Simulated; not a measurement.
# InGaP2: the cost of one run

Method: DFT PBE, scalar-relativistic, plane waves, PAW.

## Step 1: The system as given

It takes space group P3m1 (No. 156, trigonal). Conventional cell: a = 3.897 Å, b = 3.897 Å, c = 6.395 Å, α = 90.00°, β = 90.00°, γ = 120.00°. In (site symmetry 3m) is surrounded by 4 P at 2.39 to 2.40 Å. Ga (site symmetry 3m) is surrounded by 4 P at 2.39 to 2.40 Å. P (site symmetry 3m) is surrounded by 3 Ga at 2.39 Å and 1 In at 2.40 Å. Around P (site symmetry 3m) lie 3 In at 2.39 Å and 1 Ga at 2.40 Å.

As a file:

```
CELL_PARAMETERS angstrom
3.89724 0.00000 0.00000
-1.94862 3.37511 0.00000
0.00000 0.00000 6.39548
ATOMIC_POSITIONS crystal
In 0.66667 0.33333 0.50020
Ga 0.33333 0.66667 0.00020
P 0.66667 0.33333 0.87480
P 0.33333 0.66667 0.37480
```

The start is an ordering of an alloy on its end members' structure types: elements ordered on the sites of the InP type, Ga/In on In (P3m1, No. 156).

## Step 2: Probe: one point on a coarse mesh

input.yaml

```yaml
crystal:
  lattice:
    - [3.89723755, 0.0, 0.0]
    - [-1.94861877, 3.37510672, 0.0]
    - [0.0, 0.0, 6.39547935]
  atoms:
    - { symbol: In, position: [0.66666667, 0.33333333, 0.50019628] }
    - { symbol: Ga, position: [0.33333333, 0.66666667, 0.00019628] }
    - { symbol: P, position: [0.66666667, 0.33333333, 0.87480474] }
    - { symbol: P, position: [0.33333333, 0.66666667, 0.37480474] }
basis:
  ecutwfc: 420
kpoints:
  mp_grid: { grid: [6, 6, 4] }
hamiltonian:
  xc: pbe
scf:
  occupations: { method: gaussian, width: 0.1 }
  lower_state_search: "off"
output:
  forces: true
  stress: true
  eigenvalues: true
```

Run with:

```
dft run input.yaml --threads 1 --pin off --max-ram 2560MiB --backend cpu --events-out ev --progress --plain --runs-dir out
```

**Question.** How long does this run take on 1 thread of AMD EPYC 7R43 (Zen 3), shared host, and how much memory does it need?

About 4.6 s, with a peak of 0.4 GiB.
